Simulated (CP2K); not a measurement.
The system is TiTe.

```xyz
2
Lattice="3.6311 0.0000 0.0000 0.0000 3.6311 0.0000 0.0000 0.0000 3.6311" Properties=species:S:1:pos:R:3 pbc="T T T"
Ti    0.0000    0.0000    0.0000
Te    1.8155    1.8155    1.8155
```

The cell comes from a database or a generator and needn't be the stable form of this composition.

Program: CP2K 2026.2. Alike in all runs: task single point; level PBE; no spin polarisation; cell as given; k mesh 7 × 7 × 7; smearing fermi-dirac 0.05 eV.

Question: Order these runs on this cell by their pressure, lowest first.
A. potentials or basis POTENTIAL_UZH Ti GTH-PBE-q12, Te GTH-PBE-q6; ccGRB-D basis; ADDED_MOS [13]
B. potentials or basis GTH_POTENTIALS Ti GTH-PBE-q12, Te GTH-PBE-q6; SZV-MOLOPT-SR-GTH basis; ADDED_MOS [5]
C. potentials or basis POTENTIAL_UZH Ti GTH-PBE-q12, Te GTH-PBE-q6; DZVP-MOLOPT-PBE-GTH basis; ADDED_MOS [13]

Answer: C (-11.3 GPa), A (-9.5 GPa), B (-5.2 GPa).

Caveats: the basis of atomic orbitals isn't converged, which shifts pressures, moduli and gaps; a minimal basis gives rough bond lengths, pressures and levels (some runs).

Cost: 3 timed runs behind this (PBE single point; inputs of 2 atoms) needed 4.1 to 12 s of wall time each, on one thread of Arm Neoverse V2. Launch command: `OMP_NUM_THREADS=1 cp2k.psmp -i tite_scf.inp -o tite_scf.out`. The hosts were shared, so the times are rough.
